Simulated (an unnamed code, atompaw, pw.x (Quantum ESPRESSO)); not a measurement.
## magnesium: does the PAW (atompaw) potential hold in the solid?

atompaw 4.2.0.5 input, output lines left out:

```
Mg 12
GGA-PBESOL scalarrelativistic loggrid 1500 logderivrange -2 5 176
3 3 0 0 0 0
3 1 0
0 0 0
c
c
v
c
v
2
3.00 2.75 2.90 2.85
y
0.85
n
y
2.2
n
y
0.25
y
2.2
n
custom polynom vanderbiltortho sinc
bessel
3.00
1.75
3.00
3.00
3.00
2.45
```

Atomic tests: cutoffs needed: 6 Ry and 6 Ry (the cutoffs (Ry, on a coarse ladder) from which the occupation-weighted sum of valence levels, in a spherical-Bessel basis at the reference potential, stays within 10 and 1 mRy of its value at 400 Ry); ghost test: no extra level below or beside the all-electron valence levels (s, p, d, f tested) (spherical-Bessel basis up to 400 Ry, 20 bohr box); lowest eigenvalue of the overlap operator: 0.19 (s channel).

Crystal test: fcc Mg in pw.x 7.5, no spin, 13³ k-points, Fermi–Dirac smearing 0.01 Ry, cutoffs 40/400 Ry. The reference is all-electron LAPW (unnamed code) with the same functional, mesh and smearing; V0 and B0 come from Birch–Murnaghan fits to the pressures at five volumes. Errors are pseudo minus all-electron; Δ is the rms difference of the E(V) curves that follow from these fits, minima aligned, over ±6 % about the mean V0. Mesh and smearing are coarse, so the numbers serve the comparison and aren't converged zero-temperature values; the lattice is a test structure that the element need not adopt.

| V (Å³/atom) | P all-electron (GPa) | P pseudo (GPa) |
| --- | --- | --- |
| 21.593 | 2.02 | 2.18 |
| 22.161 | 0.93 | 1.06 |
| 22.729 | -0.03 | 0.07 |
| 23.297 | -0.89 | -0.80 |
| 23.865 | -1.64 | -1.56 |

All-electron: a0 = 4.495 Å (V0 = 22.71 Å³/atom), B0 = 36.4 GPa.

Pseudopotential: mean pressure error (GPa): +0.11; a0 (Å): 4.500; a0 error (%): +0.10; B0 error (%): +1.0; Δ (meV/atom): 0.6. The logarithmic derivative shows an extra or strongly shifted pseudo pole above the reference energy (s near 1.41 Ry).

Question: At the middle volume, how do free energy and pressure move when the wave cutoff is lowered (ecutrho held at 400 Ry)?

Answer:

```csv
cutoff (Ry),shift of F (meV/atom),shift of P (GPa)
18,+0.2,-0.00
24,+0.1,+0.00
32,+0.0,+0.00
```

The run at the middle volume (84 k-points, 7 iterations) took about 6.3 s on one core of a shared host (Intel(R) Xeon(R) 6975P-C, 192 threads, 378 GiB, load 84).
